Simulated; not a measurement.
**N started midway between two neighbours in anatase TiO2, 109 atoms, charge −1**

All numbers come from an electronic-structure code (PAW, plane waves, no spin–orbit coupling) at the single k point (¼, ¼, ¼) without its symmetry partners. The atoms were relaxed with PBEsol in a fixed cell; other functionals are single points on those atoms unless said otherwise. The valence top and gap of the host come from its small cell on a dense mesh, with the band extrema sought between the mesh points, lined up by the mean potential, PBEsol gap 2.10 eV, HSE06 gap 3.65 eV, r²SCAN gap 2.54 eV. The charge correction uses an assumed dielectric constant of 40.

Cell: a = 11.311 Å, b = 11.311 Å, c = 9.548 Å, α = 90.00°, β = 90.00°, γ = 90.00°.

Nearest atoms after relaxation, from the placed atom (for vacancies from the middle of the vacant sites): O at 1.37 Å, Ti at 1.90 Å, Ti at 2.01 Å, O at 2.57 Å, O at 2.77 Å, O at 2.78 Å, O at 2.78 Å, O at 2.81 Å.

Chemical potentials μ are those of reference phases of the elements at zero temperature by the same functional (the usual solids, diamond for C, grey Sn, and the molecules H2, N2, O2, F2, Cl2, Br2 and S8).

```
functional  E(defect) − E(host) − Σ nμ + q·E_VBM (eV)  monopole (eV)  alignment (eV)  formation energy at E_F = VBM (eV)  moment (μB)             wall time, shared host
    PBEsol                                       7.08           0.05           -0.06                                7.07  0 (no spin)  19 s on NVIDIA GB200 (relaxation)
     HSE06                                       8.87           0.05           -0.04                                8.88  0 (no spin)               45 s on NVIDIA GB200
    r²SCAN                                       7.92           0.05           -0.05                                7.92  0 (no spin)              5.5 s on NVIDIA GB200
```

HSE06 one-electron levels near the gap (the ten most localised at most), from the host's valence top, not corrected for the charge's images:

| level (eV) | spin | filling | atoms sharing it | element of the atom with most weight |
| --- | --- | --- | --- | --- |
| -0.30 | both | 2.00 | 48.0 | spread |
| -0.29 | both | 2.00 | 50.3 | spread |
| -0.27 | both | 2.00 | 45.4 | spread |
| -0.24 | both | 2.00 | 42.8 | spread |
| -0.21 | both | 2.00 | 40.7 | spread |
| -0.13 | both | 2.00 | 40.7 | spread |
| 0.01 | both | 2.00 | 10.8 | O |
| 0.04 | both | 2.00 | 14.6 | O |
| 0.77 | both | 2.00 | 5.3 | N |
| 2.38 | both | 2.00 | 3.8 | N |

r²SCAN one-electron levels near the gap (the ten most localised at most), from the host's valence top, not corrected for the charge's images:

| level (eV) | spin | filling | atoms sharing it | element of the atom with most weight |
| --- | --- | --- | --- | --- |
| -0.29 | both | 2.00 | 49.3 | spread |
| -0.27 | both | 2.00 | 46.6 | spread |
| -0.27 | both | 2.00 | 48.7 | spread |
| -0.23 | both | 2.00 | 46.0 | spread |
| -0.21 | both | 2.00 | 43.2 | spread |
| -0.13 | both | 2.00 | 42.7 | spread |
| -0.01 | both | 2.00 | 12.8 | O |
| 0.02 | both | 2.00 | 17.9 | O |
| 0.65 | both | 2.00 | 5.7 | N |
| 2.03 | both | 2.00 | 4.2 | N |

All elements are taken at their own reference at once; growth conditions shift these energies, within the limits that competing phases set.

One k point and a cell of this size can leave errors of several tenths of an eV in such numbers.
